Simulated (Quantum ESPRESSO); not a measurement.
A calculation with Quantum ESPRESSO 7.5 of Ge2Mo (native input, structure typed inline):

File pw.in:

```
&CONTROL
  calculation = 'scf'
  prefix = 'pwscf'
  outdir = './tmp'
  pseudo_dir = './pseudo'
  tprnfor = .true.
  tstress = .true.
  disk_io = 'low'
/
&SYSTEM
  ibrav = 0
  nat = 3
  ntyp = 2
  ecutwfc = 60
  ecutrho = 440
  nbnd = 30
  occupations = 'smearing'
  smearing = 'fd'
  degauss = 0.00367493
/
&ELECTRONS
  conv_thr = 6d-10
  electron_maxstep = 120
  mixing_beta = 0.5
/
ATOMIC_SPECIES
Ge    72.6300 ge_pbe_v1.4.uspp.F.UPF
Mo    95.9500 Mo_ONCV_PBE-1.0.oncvpsp.upf
CELL_PARAMETERS angstrom
   2.9200754600    0.0000000000    0.0000000000
   0.0000000000    2.9200754600    0.0000000000
   0.0000000000    0.0000000000    6.7666825400
ATOMIC_POSITIONS crystal
Ge     0.0000000000    0.0000000000    0.1908963500
Ge     0.0000000000    0.0000000000    0.8091036500
Mo     0.0000000000    0.0000000000    0.5000000000
K_POINTS automatic
9 9 4 0 0 0
```

Contents of pp_density.in:

```
&INPUTPP
  prefix = 'pwscf'
  outdir = './tmp'
  filplot = 'density.dat'
  plot_num = 0
/
&PLOT
  nfile = 1
  filepp(1) = 'density.dat'
  iflag = 3
  output_format = 6
  fileout = 'density.cube'
/
```

File pp_potential.in:

```
&INPUTPP
  prefix = 'pwscf'
  outdir = './tmp'
  filplot = 'potential.dat'
  plot_num = 11
/
&PLOT
  nfile = 1
  filepp(1) = 'potential.dat'
  iflag = 3
  output_format = 6
  fileout = 'potential.cube'
/
```

Potentials or basis: SSSP 1.3 efficiency PBE.

The run is started by

```sh
$ OMP_NUM_THREADS=1 pw.x -in pw.in > pw.out
$ OMP_NUM_THREADS=1 pp.x -in pp_density.in > pp_density.out
$ OMP_NUM_THREADS=1 pp.x -in pp_potential.in > pp_potential.out
```

The cell was built by a generator and needn't be a form met in nature.

Task: Write the same calculation in another form: ASE script, structure from a P1 CIF.

Result: As run:

run.py

```python
import numpy as np
from ase.calculators.espresso import Espresso, EspressoProfile
from ase.io import read

atoms = read('Ge2Mo.cif')

input_data = {
    'control': {'calculation': 'scf', 'prefix': 'pwscf', 'outdir': './tmp', 'tprnfor': True, 'tstress': True, 'disk_io': 'nowf'},
    'system': {'ecutwfc': 60.0, 'ecutrho': 440.0, 'nbnd': 30, 'occupations': 'smearing', 'smearing': 'fd', 'degauss': 0.00367493},
    'electrons': {'conv_thr': 6e-10, 'electron_maxstep': 120, 'mixing_beta': 0.5},
}
pseudopotentials = {'Mo': 'Mo_ONCV_PBE-1.0.oncvpsp.upf', 'Ge': 'ge_pbe_v1.4.uspp.F.UPF'}
profile = EspressoProfile(command='pw.x', pseudo_dir='pseudo')
dft = Espresso(profile=profile, input_data=input_data, pseudopotentials=pseudopotentials, kpts=(9, 9, 4), koffset=(0, 0, 0))
atoms.calc = dft

print(f'energy {atoms.get_potential_energy():.8f} eV')
print('forces (eV/A)')
print(np.round(atoms.get_forces(), 6))
print('stress (eV/A^3, Voigt)')
print(np.round(atoms.get_stress(), 8))
print(f'Fermi level {dft.get_fermi_level():.4f} eV')
```

The input Ge2Mo.cif:

```cif
data_Ge2Mo
_cell_length_a 2.92007546
_cell_length_b 2.92007546
_cell_length_c 6.76668254
_cell_angle_alpha 90.00000000
_cell_angle_beta 90.00000000
_cell_angle_gamma 90.00000000
_space_group_name_H-M_alt 'P1'
_space_group_name_Hall 'P 1'
_space_group_IT_number 1
loop_
_space_group_symop_operation_xyz
'x,y,z'
loop_
_atom_site_label
_atom_site_type_symbol
_atom_site_symmetry_multiplicity
_atom_site_Wyckoff_symbol
_atom_site_fract_x
_atom_site_fract_y
_atom_site_fract_z
_atom_site_occupancy
Ge1 Ge 1 a 0.0000000000 0.0000000000 0.1908963500 1
Ge2 Ge 1 a 0.0000000000 0.0000000000 0.8091036500 1
Mo1 Mo 1 a 0.0000000000 0.0000000000 0.5000000000 1
```

Potentials or basis: SSSP 1.3 efficiency PBE.

Run with:

```console
$ OMP_NUM_THREADS=1 python run.py
```

Both were run:

|  | native input, structure typed inline | ASE script, structure from a P1 CIF |
| --- | --- | --- |
| Pressure | 25.2 GPa | 25.2 GPa |
| Largest force | 6.959 eV/Å | 6.959 eV/Å |
| Band gap on the k mesh | none (metal or under the smearing width) | none (metal or under the smearing width) |

Keys that steer only the numerical path or the files written may differ.

Caveat: so large a pressure means that the cell lies far from this level's equilibrium, or that cutoff or potentials fall short; forces of over 1 eV/Å show positions far from the minimum, so gaps and moduli don't describe the material at rest.

Cost: of two timed runs behind this (PBE single point; inputs of 3 atoms), the shorter needed 41 s of wall time and the longer 45 s, on one thread of AMD EPYC 9R14 (Zen 4). The hosts were shared with other jobs, which can slow a run.
